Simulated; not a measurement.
Input

```yaml
crystal:
  lattice:
    - [0.0, 2.1002027757, 2.1002027757]
    - [2.1002027757, 0.0, 2.1002027757]
    - [2.1002027757, 2.1002027757, 0.0]
  atoms:
    - { symbol: Ag, position: [0.0, 0.0, 0.0] }
hamiltonian:
  xc: blyp
  pseudopotentials:
    kind: paw
    paw:
      Ag: "pseudopotentials/Ag.paw"
basis:
  ecutwfc: 420
  fft_grid_basis: typed
kpoints:
  mp_grid: { grid: [21, 21, 21], shift: [0, 0, 0] }
magnetization:
  spin_polarized: false
scf:
  occupations: { method: fermi_dirac, width: 0.1 }
output:
  stress: true
```

and its output:

```
Engine: dft, x86_64-unknown-linux-gnu
Pseudopotentials: kind: paw
Pseudopotential: Ag, paw, valence charge 19, recommended cutoff 420 eV (normal) 
Functional definition: BLYP
  parameter beta = 0.0042
  parameter a = 0.04918
  parameter b = 0.132
  parameter c = 0.2533
  parameter d = 0.349
  exchange = b88_x(beta = beta)
  correlation = lyp_c(a = a, b = b, c = c, d = d)
Crystal: 1 atoms, lattice volume = 18.527 Å³
Basis set: ecut = 420 eV, 339 PW (Γ), exchange–correlation on 40×40×40 points (8 copies of the dense FFT grid, shifted against one another)
Bands: 14, of which v1, the nominal top of the filled ones, is band 10 counted from 1 (9 counted from 0)
Symmetry: 48 space group operations
Space group: Fm-3m (ITA 225), of the structure as read, at distance tolerance 2.6e-5 Å
k-points: 286 of 9261
Non-local potential: Ag, projectors of the file, l = 0: 3, l = 1: 2, l = 2: 2, l = 3: 1
PAW form: soft (Blöchl's): semilocal exchange-correlation on the pseudo side does not see the compensation charge
PAW frozen core: Ag, regenerated for the run's functional, and the local potential with it (the file was generated under x = pbe(κ = 0.804, μ = 0.2195149727645171), c = pbe(β = 0.06672455060314922))
PAW one-centre angular grid: Ag, 590 points (default); XC on 64 Gauss nodes
Initial density: superposition of atomic densities (neutral atoms: chi_scale 0, normalization atom), corrected by the library's trained network
Initial wavefunctions: pseudopotential atomic-orbital guess
Functional: x = b88, c = lyp
SCF iter   1: F=—  HF=-7605.746124 eV  |F-HF|=—  |Δ(HF+E_count)|=         —  Δρ=5.48e-3  dr2=4.61e-3  ethr=1.77e-3  ⟨swp⟩=4.7  Hψ=20169  notcnv=0
SCF iter   2: F=—  HF=-7605.746090 eV  |F-HF|=—  |Δ(HF+E_count)|=   3.40e-5  Δρ=3.15e-3  dr2=1.41e-3  ethr=2.43e-5  ⟨swp⟩=1.0  Hψ=6297  notcnv=0
SCF iter   3: F=—  HF=-7605.746431 eV  |F-HF|=—  |Δ(HF+E_count)|=   3.41e-4  Δρ=8.63e-4  dr2=1.43e-4  ethr=7.45e-6  ⟨swp⟩=1.6  Hψ=4379  notcnv=0
SCF iter   4: F=—  HF=-7605.746428 eV  |F-HF|=—  |Δ(HF+E_count)|=   3.47e-6  Δρ=3.19e-4  dr2=1.45e-5  ethr=7.51e-7  ⟨swp⟩=2.0  Hψ=5559  notcnv=0
SCF iter   5: F=—  HF=-7605.746430 eV  |F-HF|=—  |Δ(HF+E_count)|=   2.06e-6  Δρ=4.72e-5  dr2=3.00e-7  ethr=7.65e-8  ⟨swp⟩=2.7  Hψ=6477  notcnv=0
SCF iter   6: F=-7605.746430 eV  HF=-7605.746430 eV  |F-HF|=2.01e-10  |Δ(HF+E_count)|=   2.26e-8  Δρ=3.66e-6  dr2=1.65e-9  ethr=5.26e-10  ⟨swp⟩=4.0  Hψ=11959  notcnv=0
SCF 1 converged in 6 iterations: F = -7605.746430 eV  dr2 = 1.65e-9
SCF converged after 6 iterations
Free energy (F): -7605.746430 eV
Harris-Foulkes:  -7605.746430 eV  (|F-HF|=2.01e-10)
Internal energy: -7605.735952 eV  (E = F + TS)
E sigma→0 (E₀):  -7605.741191 eV
Entropy (-TS):   -0.010478 eV (-10.478 meV/atom)
Fermi energy:    16.111481 eV
--- Per-component energies (eV) ---
  E_band       = -256.019049
  E_kinetic    = 527.706450
  E_local      = -2323.020425  (includes V_loc(G=0)·N_el)
  E_nonlocal   = 78.023801
  E_hartree    = 1050.717226
  E_xc         = -182.387449
  E_vxc        = -231.163924  (∫ρ·V_xc dr)
  E_paw        = -3919.828696  (= ΣΔE_a)
  E_vpaw       = -409.002005  (= ΣTr[D̂ρ^β])
  E_aug_tail   = 0.000286  (compensation charges beyond the density's cutoff)
  E_ewald      = -2837.030845
  E_core_change = 0.083701  (= ΣΔE_core)
  E_smearing   = -0.010478  (= −TS)
  E_closure    = -0.000000  (closes the sum)
  Σ components = -7605.746430   (vs F -7605.746430, Δ=0.00e0)
--- Stress (GPa, compression-positive) ---
        3.172849       0.000000       0.000000
        0.000000       3.172849      -0.000000
       -0.000000      -0.000000       3.172849
  P = ⅓ Tr σ = 3.1728 GPa (31.728 kbar)
```

Timing: the BLYP equation of state behind this took 4.7 s (wall time) on one thread (processor not recorded). The program was a development build.
